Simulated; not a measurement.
## Ca7MnS8: reading a single point

```xyz
16
Lattice="0.0000 5.7600 5.7600 5.7600 0.0000 5.7600 5.7600 5.7600 0.0000" Properties=species:S:1:pos:R:3 pbc="T T T"
Mn    0.0000    0.0000    0.0000
Ca    2.8800    2.8800    0.0000
Ca    2.8800    0.0000    2.8800
Ca    5.7600    2.8800    2.8800
Ca    0.0000    2.8800    2.8800
Ca    2.8800    5.7600    2.8800
Ca    2.8800    2.8800    5.7600
Ca    5.7600    5.7600    5.7600
S     2.8800    2.8800    2.8800
S     5.7600    5.7600    2.8800
S     5.7600    2.8800    5.7600
S     8.6399    5.7600    5.7600
S     2.8800    5.7600    5.7600
S     5.7600    8.6399    5.7600
S     5.7600    5.7600    8.6399
S     8.6399    8.6399    8.6399
```

Single point with r2SCAN, collinear spin. Cutoff 500 eV, PAW datasets, 4×4×4 Γ-centred k mesh, fermi-dirac filling (width 0.0167 eV).

Magnetic state (reached from a saved solution, and it need not be the lowest): Mn1 up.

Forces: The largest is on S11 (and as large on other atoms): 0.47 eV/Å, components (0.00, -0.47, 0.00). It makes 0° with the line to a nearest neighbour, Mn1 at 2.88 Å, pointing towards it.
Stress: The pressure is -3.5 GPa (compression positive), so with the atoms held at these fractions the cell would first shrink.
Electronic structure: The gap is 2.65 eV, direct at the points sampled.
Moments: Mn1 +4.74 μB of spin moment in Bader basins; net size 5.00 μB a cell.
Formation energy: -2.24 eV an atom against the elements' usual phases (free molecules for gases, crystals otherwise, with no correction for O₂ or N₂), so it is bound against them; other compounds may still compete. Relaxing would lower it.
Charges: Bader charges in e: Ca +1.53, Mn +1.30, S -1.53 to -1.50. In the mean Ca gives up most and S takes most.
Contacts: Mn–S at 2.88 Å: least valence density 0.18 e/Å³ and ELF 0.20 there. Ca–S at 2.88 Å: least valence density 0.16 e/Å³ and ELF 0.09 there, a closed-shell (ionic or weak) contact. These are pseudo-fields; inside the PAW spheres they differ from the all-electron ones.

Origin: a cell with a point defect, so it need not be a known compound.

Cost: the run behind this (16 atoms in its input) needed 1.9 min (wall time) on 2 threads (processor not recorded). The program was a development build.
